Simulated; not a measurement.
What relativity does to LuSb

```
CELL_PARAMETERS angstrom
0.00000 3.04644 3.04644
3.04644 0.00000 3.04644
3.04644 3.04644 0.00000
ATOMIC_POSITIONS crystal
Lu 0.00000 0.00000 0.00000
Sb 0.50000 0.50000 0.50000
```

The cell comes from a relaxation on PAW files under the same functional, begun from a database entry that needn't be the ground state.

All-electron LAPW under PBE, with a Γ-centred 12×12×12 k mesh, Fermi–Dirac smearing of 0.05 eV, no spin polarisation. The basis error target is 0.5 meV/atom. The same cell is solved at each level of relativity (Schrödinger's equation, the scalar-relativistic one, Dirac's), and each level may then relax the cell.

The elements are taken as Lu hcp, Sb A7, each relaxed on PAW files under the same functional and computed by the same method as the compound; zero-point and thermal terms are left out. Formation energies keep the scalar-relativistic cells of compound and elements, so at the other levels neither side is at rest.

| level | P at the cell (GPa) | gap (eV) | ΔE(formation) at the fixed cells (eV/atom) | relaxed V (Å³/atom) |
| --- | --- | --- | --- | --- |
| scalar-relativistic | 0.01 | 0.00 | -0.997 | 28.27 |
| non-relativistic | ? | 0.00 | -1.219 | ? |
| with spin–orbit coupling | -0.23 | 0.00 | -0.997 | 28.17 |

Q: Give the missing entry: row "non-relativistic", column "relaxed V (Å³/atom)".

A: 29.55.

Q: Give the missing entry: row "non-relativistic", column "P at the cell (GPa)".

A: 2.96.

Q: Does scalar relativity shrink or swell this crystal?

A: It shrinks it by 4.3 % in volume against the non-relativistic cell.

Q: How do the Löwdin populations move when relativity is switched off?

A: Lu 6s 0.52 → 0.47, Lu 5d 2.12 → 2.21 electrons an atom. The projections hold only the shells that the free atoms fill, so charge of other character is partly counted to these shells and partly left out.

Time and hardware: 6 timed runs behind this (inputs of 2 atoms) took 38 s to 13 min of wall time each (median 72 s), on one thread of Arm Neoverse V2. Launch command: `dft run input.yaml --threads 1 --pin off --max-ram 2048MiB --backend cpu --events-out ev --progress --plain --runs-dir out`. The hosts were shared, and the program was a development build.
